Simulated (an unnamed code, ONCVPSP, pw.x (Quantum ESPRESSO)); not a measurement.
pw.x on bcc Mo: one setting changed

Potential: optimised norm-conserving Vanderbilt (ONCV), ONCVPSP 4.0.1.1 (patched build), PBE; core [Ar] 3d10, reference 4s2 4p6 4d5 5s1; waves: 4s+5s: rc 1.90 bohr, ncon 4, nbas 8, qcut 7.2 1/bohr, 2 projectors; 4p: rc 1.50 bohr, ncon 4, nbas 9, qcut 10.7 1/bohr, 2 projectors, debl 3.6 Ha; 4d: rc 3.18 bohr, ncon 3, nbas 8, qcut 6.4 1/bohr, 2 projectors, debl 3.7 Ha; local part: polynomial inside 1.50 bohr (lpopt 5, dvloc0 3 Ha); core correction: polynomial model core, fcfact 0.55.

The reference run (k-mesh 15³, cutoffs 95/380 Ry, Fermi–Dirac 0.01 Ry, mixing_beta 0.4, conv_thr 1e-9, no spin) gives 3.82 GPa at 15.802 Å³/atom, where all-electron LAPW gives -0.00 GPa. This run, with its own iteration cap, changes conv_thr to 1e-18, a wrong or extreme entry chosen on purpose.

```
&control
  calculation='scf', prefix='x', pseudo_dir='./', outdir='./tmp', tstress=.true., disk_io='none'
/
&system
  ibrav=0, nat=1, ntyp=1, ecutwfc=95, ecutrho=380, nbnd=15,
  occupations='smearing', smearing='fd', degauss=0.01
/
&electrons
  conv_thr=1e-18, mixing_beta=0.4, electron_maxstep=70
/
ATOMIC_SPECIES
Mo 1.0 Mo.UPF
CELL_PARAMETERS angstrom
  -1.58082582 1.58082582 1.58082582
  1.58082582 -1.58082582 1.58082582
  1.58082582 1.58082582 -1.58082582
ATOMIC_POSITIONS crystal
Mo 0.0000 0.0000 0.0000
K_POINTS automatic
15 15 15 0 0 0
```

```bash
pw.x < Mo.scf.in > Mo.scf.out
```

Q: How does the run end?

A: It converges in 15 iterations; the free energy moves by +0.0 meV/atom and the pressure by +0.00 GPa. The result is that of the reference run.

```
Message from routine setup:
     using ibrav=0 with symmetry is DISCOURAGED, use correct ibrav instead
     lattice parameter (alat)  =       5.1742  a.u.
     unit-cell volume          =     106.6372 (a.u.)^3
     number of electrons       =        14.00
     number of Kohn-Sham states=           15
     kinetic-energy cutoff     =      95.0000  Ry
     charge density cutoff     =     380.0000  Ry
     scf convergence threshold =      1.0E-18
     Exchange-correlation= PBE
     number of k points=   120  Fermi-Dirac smearing, width (Ry)=  0.0100
     iteration #  1     ecut=    95.00 Ry     beta= 0.40
     total energy              =    -163.50536540 Ry
     estimated scf accuracy    <       0.10206353 Ry
     iteration #  2     ecut=    95.00 Ry     beta= 0.40
     total energy              =    -163.50688666 Ry
     estimated scf accuracy    <       0.01488974 Ry
     iteration #  3     ecut=    95.00 Ry     beta= 0.40
     total energy              =    -163.50855058 Ry
     estimated scf accuracy    <       0.00086712 Ry
     [... 9 iterations left out ...]
     iteration # 13     ecut=    95.00 Ry     beta= 0.40
     total energy              =    -163.50859908 Ry
     estimated scf accuracy    <          9.4E-17 Ry
     iteration # 14     ecut=    95.00 Ry     beta= 0.40
     total energy              =    -163.50859908 Ry
     estimated scf accuracy    <          2.0E-17 Ry
     iteration # 15     ecut=    95.00 Ry     beta= 0.40
     the Fermi energy is    21.4761 ev
!    total energy              =    -163.50859908 Ry
     estimated scf accuracy    <          6.8E-19 Ry
     smearing contrib. (-TS)   =      -0.00294584 Ry
     The total energy is F=E-TS. E is the sum of the following terms:
     one-electron contribution =     -15.44278147 Ry
     hartree contribution      =      16.97164778 Ry
     xc contribution           =     -45.64860147 Ry
     ewald contribution        =    -119.38591808 Ry
     convergence has been achieved in  15 iterations
          total   stress  (Ry/bohr**3)                   (kbar)     P=       38.20
     Message from routine punch:
     Nothing written, as per user request (disk_io='none')
```

The run took about 2.1 min on one core of a shared host (Neoverse-N1, 64 threads, 124 GiB, load 60).

The version of Quantum ESPRESSO was 7.5.
